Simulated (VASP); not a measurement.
# VASP 6.6.1 run: LiBr

INCAR

```
EDIFF = 1E-7
ALGO = Normal
ISIF = 2
NELM = 120
LASPH = .TRUE.
LWAVE = .FALSE.
NELECT = 10.5
NBANDS = 12
PREC = Accurate
LREAL = .FALSE.
LCHARG = .FALSE.
IBRION = -1
NSW = 0
ENCUT = 520
ISMEAR = 0
SIGMA = 0.01
METAGGA = R2SCAN
```

KPOINTS

```
KPOINTS created by Atomic Simulation Environment
0
Monkhorst-Pack
10 10 10
0 0 0
```

POSCAR

```
Li Br
 1.0000000000000000
     0.0000000000000000    2.7943563436000001    2.7943563436000001
     2.7943563436000001    0.0000000000000000    2.7943563436000001
     2.7943563436000001    2.7943563436000001    0.0000000000000000
 Li  Br
   1   1
Cartesian
  0.0000000000000000  0.0000000000000000  0.0000000000000000
  2.7943563436000001  2.7943563436000001  2.7943563436000001
```

The recommended PBE PAW datasets give the neutral cell 10 valence electrons.

Command

```
mpirun -np 1 vasp_std
```

Q: How does this run end, and what does it give?

A: It converged. Results: pressure 15.7 GPa.

OSZICAR

```
N       E                     dE             d eps       ncg     rms          rms(c)
DAV:   1     0.336145042931E+02    0.33615E+02   -0.39869E+03  2640   0.784E+02
DAV:   2    -0.151864259668E+02   -0.48801E+02   -0.46910E+02  3312   0.144E+02
DAV:   3    -0.181337516121E+02   -0.29473E+01   -0.29256E+01  3416   0.370E+01
DAV:   4    -0.182155170856E+02   -0.81765E-01   -0.81717E-01  3740   0.601E+00
DAV:   5    -0.182165637330E+02   -0.10466E-02   -0.10465E-02  3380   0.609E-01    0.124E+01
DAV:   6    -0.160456300447E+02    0.21709E+01   -0.46572E-01  3404   0.451E+00    0.853E+00
DAV:   7    -0.160535969884E+02   -0.79669E-02   -0.89850E-02  2868   0.194E+00    0.918E-01
DAV:   8    -0.160511877773E+02    0.24092E-02   -0.80448E-03  3332   0.503E-01    0.286E-01
DAV:   9    -0.160513510191E+02   -0.16324E-03   -0.44068E-04  3088   0.154E-01    0.238E-01
DAV:  10    -0.160513620946E+02   -0.11076E-04   -0.14631E-04  3132   0.108E-01    0.756E-02
DAV:  11    -0.160513648449E+02   -0.27503E-05   -0.10072E-05  3576   0.284E-02    0.132E-02
DAV:  12    -0.160513692017E+02   -0.43568E-05   -0.14299E-06  3068   0.728E-03    0.461E-03
DAV:  13    -0.160513716440E+02   -0.24423E-05   -0.72640E-08  2968   0.237E-03    0.223E-03
DAV:  14    -0.160513728488E+02   -0.12048E-05   -0.15106E-08  1708   0.121E-03    0.375E-04
DAV:  15    -0.160513728577E+02   -0.89207E-08   -0.31188E-09  1584   0.465E-04
   1 F= -.16051373E+02 E0= -.16051333E+02  d E =-.787975E-04
```

The cell is charged and sits in a uniform background. The shifted mesh misses Γ, so a band edge there is missed.

On sound settings r²SCAN gives a gap of 5.67 eV on its mesh and a pressure of -1.8 GPa for the intended cell.

Run time: the VASP run behind this (2 atoms in its input) took 1.8 min (wall time) on one MPI rank of Intel Xeon 6975P-C. The host was shared with other jobs, which can slow a run.
